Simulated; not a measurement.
# SnS under strain: ³³S NMR of the central transition

Cell: an entry of the Crystallography Open Database (COD), relaxed with PBE at fixed cell and then changed (z compressed by 1 %, ions relaxed).

```
Sn S
1.0
    11.32000    0.00000    0.00000
     0.00000    4.05000    0.00000
     0.00000    0.00000    4.19958
Sn S
4 4
Direct
  0.12019 0.25000 0.10447
  0.37981 0.75000 0.60447
  0.62019 0.25000 0.39553
  0.87981 0.75000 0.89553
  0.85148 0.25000 0.47714
  0.64852 0.75000 0.97714
  0.35148 0.25000 0.02286
  0.14852 0.75000 0.52286
```

Atoms are numbered from 1 in the order listed; like atoms form one site, named after its first atom.

The numbers come from a DFT calculation (PBE, plane waves and PAW, scalar-relativistic, 420 eV cutoff, Γ-centred 4×11×10 k-points, Fermi–Dirac smearing 0.02 eV).

³³S has I = 3/2 and Q = -69.40 mb (Pyykkö 2018); at 18.8 T its Larmor frequency is ν₀ = 61.5 MHz. Only the quadrupole interaction is simulated: positions count from each site's isotropic chemical shift, and shift anisotropy, dipolar and J coupling are left out.

(1) Give C_Q, η, the quadrupolar product P_Q = |C_Q|(1 + η²/3)^½, the second-order isotropic shift and the breadth of the pattern (static powder) for each S site.

Answers

(1) 

```json
{"site": "S", "first shell": "3 Sn at 2.64–2.70 Å; also 2 Sn at 3.19 Å", "C_Q (MHz)": "4.65", "η": "0.12", "P_Q (MHz)": "4.66", "δ_QIS (ppm)": "-143", "breadth (kHz)": "50.4"}
```

δ_QIS = −(ν_Q²/30ν₀²)[I(I+1) − 3/4](1 + η²/3) × 10⁶ ppm with ν_Q = 3|C_Q|/[2I(2I−1)]; it falls as 1/B₀² in ppm, and the breadth as 1/B₀ in kHz.

Without spin–orbit coupling (the program notes it for Sn) the gradients can shift by some per cent, and by up to a factor of two, as the program warns.

The run behind this (8 atoms in its input) needed 2.4 min of wall time on one thread of Intel Xeon Platinum 8488C (Sapphire Rapids), with a peak memory of 1.1 GiB. Command: `dft run input.yaml --threads 1 --pin off --max-ram 3072MiB --backend cpu --events-out ev --progress --plain --runs-dir out`. The host was shared with other jobs. The program was a development build.
